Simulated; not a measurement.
**GaAs: relaxation step by step**

The guess for GaAs was made by a generator: sheets of the BeSb type as a bilayer (elements of the layers in order: GaAs (BeSb type), GaAs (BeSb type)). A sheet's type names the database crystal that the layer was cut from. The dimensions are guesses.

Only a and b repeat, and vacuum parts the sheet from its images along c.

```cif
data_structure
_symmetry_space_group_name_H-M 'P 1'
_symmetry_Int_Tables_number 1
_cell_length_a 4.2498
_cell_length_b 4.2498
_cell_length_c 18.0000
_cell_angle_alpha 90.000
_cell_angle_beta 90.000
_cell_angle_gamma 120.000
_cell_volume 281.54
loop_
_atom_site_label
_atom_site_type_symbol
_atom_site_fract_x
_atom_site_fract_y
_atom_site_fract_z
_atom_site_occupancy
Ga1 Ga 0.33333 0.66667 0.39500 1
Ga2 Ga 0.00000 0.00000 0.60500 1
As1 As 0.00000 0.00000 0.39500 1
As2 As 0.33333 0.66667 0.60500 1
```

All numbers below come from DFT PBE+D3(BJ), scalar-relativistic, plane waves, PAW. Cutoff 420 eV, Gaussian smearing, Γ-centred meshes. In-plane cell and atoms relax first on a coarse mesh and then on a finer one. In metals the finer mesh still leaves noise of several meV/atom or more. The steps can't lower the symmetry of their start. No spin polarisation.

Steps on the 6×6×1 mesh (4 atoms, 11 steps). The free energy counts from the last step; some steps are skipped; the plane-wave basis is renewed at times, which shifts energy and pressure.

```
step  ΔF (meV/atom)  largest force component (eV/Å)
   1          297.4                           0.173
   2          246.0                           0.253
   3          210.7                           0.516
   4          154.5                           0.717
   5           91.9                           0.649
   7            7.9                           0.438
   8            2.8                           0.236
   9            0.1                           0.029
  10           -0.5                           0.009
  11            0.0                           0.009
```

The relaxed structure, after a last relaxation on the converged mesh:

```
CELL_PARAMETERS angstrom
3.99836 0.00000 0.00000
-1.99918 3.46268 0.00000
0.00000 0.00000 31.36000
ATOMIC_POSITIONS crystal
Ga 0.33333 0.66667 0.25699
Ga 0.00000 0.00000 0.31699
As 0.00000 0.00000 0.22872
As 0.33333 0.66667 0.34526
```

The symmetry stays p-3m1 (No. 72). The area per atom shrinks by 11.5 %, from 3.9 to 3.5 Å². The shortest distance goes from 2.45 Å (Ga–As) to 2.47 Å (Ga–As). The energy falls by about 0.30 eV/atom (the start's value is from the coarse mesh). The program sets the height of the box itself, so the height of the cell differs between start and end. Ga at height 0.89 Å has 4 As at 2.47–2.77 Å; As at height 0.00 Å has 4 Ga at 2.47–2.77 Å.

| Quantity | Value |
| --- | --- |
| Area per atom | 3.46 Å² |
| Thickness between the outermost nuclei | 3.65 Å |
| Formation energy | +0.01 eV/atom |
| Gap on the 12×12×1 mesh of the 4-atom cell | 0 eV (the bands meet within 0.015 eV) |

Energies over the elements count from the elements' standard structures at the same level, with no fitted energy shifts.

The last run used Gaussian smearing of 0.10 eV. The zero gap may come from the functional, which often closes small gaps, or the cell may be a true semimetal. Symmetry constrained the relaxation, so the result can be a saddle point. In all, the 3 runs took 8.3 min on 1 thread of Intel(R) Xeon(R) Processor @ 2.50GHz (Skylake/Cascade Lake), on a shared host.
